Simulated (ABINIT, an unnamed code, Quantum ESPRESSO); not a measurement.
**TePd: programs and potentials compared**

```
Pd Te
1.0
     0.00000    3.31060    3.31060
     3.31060    0.00000    3.31060
     3.31060    3.31060    0.00000
Pd Te
1 1
Cartesian
  0.0035 0.0118 0.0065
  1.6795 1.6814 1.6092
```

The cell comes from a database or a generator and needn't be the stable form of this composition.

Atoms were shifted at random by some hundredths of an Å from the given cell, which wasn't relaxed again for these runs.

Alike in all runs: task single point; functional PBE; k mesh 7 × 7 × 7; occupations fermi-dirac, width 0.05 eV; no spin polarisation; no spin-orbit coupling. Pressure is positive in compression and, in plane waves, holds the error of the finite cutoff, which the unnamed code's Pulay term estimates and takes out.

```tsv
program and potentials	plane-wave cutoff (eV)	notes	pressure (GPa)	largest force (eV/Å)	energy over the undisturbed cell (meV/atom)
ABINIT, JTH PAW PBE v2.0	599	12 valence electrons an atom on average	-8.67	0.099	1.29
Quantum ESPRESSO, SSSP 1.3 efficiency PBE	816	12 valence electrons an atom on average	-8.76	0.100	1.31
unnamed code, unnamed-code PAW (earlier soft set)	420	17 valence electrons an atom on average; Pulay term of +0.02 GPa included	-8.97	0.089	1.14
```

Force on atom 1 (Pd), eV/Å:

| program and potentials | x | y | z |
| --- | --- | --- | --- |
| ABINIT, JTH PAW PBE v2.0 | 0.038 | 0.030 | -0.086 |
| Quantum ESPRESSO, SSSP 1.3 efficiency PBE | 0.038 | 0.030 | -0.087 |
| unnamed code, unnamed-code PAW (earlier soft set) | 0.034 | 0.027 | -0.078 |

The pressure spans -8.97 (unnamed code, unnamed-code PAW (earlier soft set)) to -8.67 GPa (ABINIT, JTH PAW PBE v2.0).

Differences between rows come from potentials, basis sets and numerical settings, since the functional is the same but for its coding. Runs on potential files found faulty are left out.

Wall times with 2 atoms in the input: PBE single point in the unnamed code, 22 s on one thread of Intel Xeon at 2.3 GHz. The times give a sense of scale. The hosts were shared with other jobs. The unnamed code was a development build. Quantum ESPRESSO was version 7.5.
